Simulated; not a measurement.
Method: PBE, no spin polarisation; PAW, plane waves to 420 eV, 5×5×5 Γ-centred mesh, fermi-dirac occupations (width 0.1025 eV), atoms fixed.

Computed maps in the lattice plane spanned by b (left to right, 7.00 Å, 21 points from zero) and c (bottom to top, 7.00 Å, 21 points from zero), 60° apart, at height 0.250 along a. The fields are smooth PAW ones with compensation charges, not the true ones near nuclei.

Valence density. Digits on a logarithmic scale: 0 up to 0.03 e/Å³, each further digit a factor of 1.6, 9 from 1.3 e/Å³ up:
```
445554210013455544333
467776531013577765433
468999753113689997643
468999975213589999754
357980996412479809964
336898897521358989975
324689997531136899975
322357887531013578875
210134565421001345654
210012333211111123333
112221111111233211111
124554200012455542100
136887530013577765310
137999963013689997531
136999995213589899752
115899997412479809964
212699998521358989975
310368998520136899975
310025676420024678875
321111333211122356664
333321111112233334444
```

Question: The cell is K2ZrCl6. Which atoms lie within 0.2 Å of this plane, and where (fractions of b and c)?

Answer: K at (0.25, 0.25), Cl at (0.76, 0.24), Cl at (0.76, 0.76), Cl at (0.24, 0.76). The whole cell:
```
Zr K Cl
1.0
     0.00000    4.94833    4.94833
     4.94833    0.00000    4.94833
     4.94833    4.94833    0.00000
Zr K Cl
1 2 6
Direct
  0.00000 0.00000 0.00000
  0.25000 0.25000 0.25000
  0.75000 0.75000 0.75000
  0.76000 0.24000 0.24000
  0.24000 0.76000 0.24000
  0.24000 0.76000 0.76000
  0.76000 0.24000 0.76000
  0.24000 0.24000 0.76000
  0.76000 0.76000 0.24000
```

Origin: a known structure type with other elements, at an estimated volume, so it need not be a known compound.

The run behind this (9 atoms in its input) took 38 s of wall time on one thread (processor not recorded). The program was a development build.
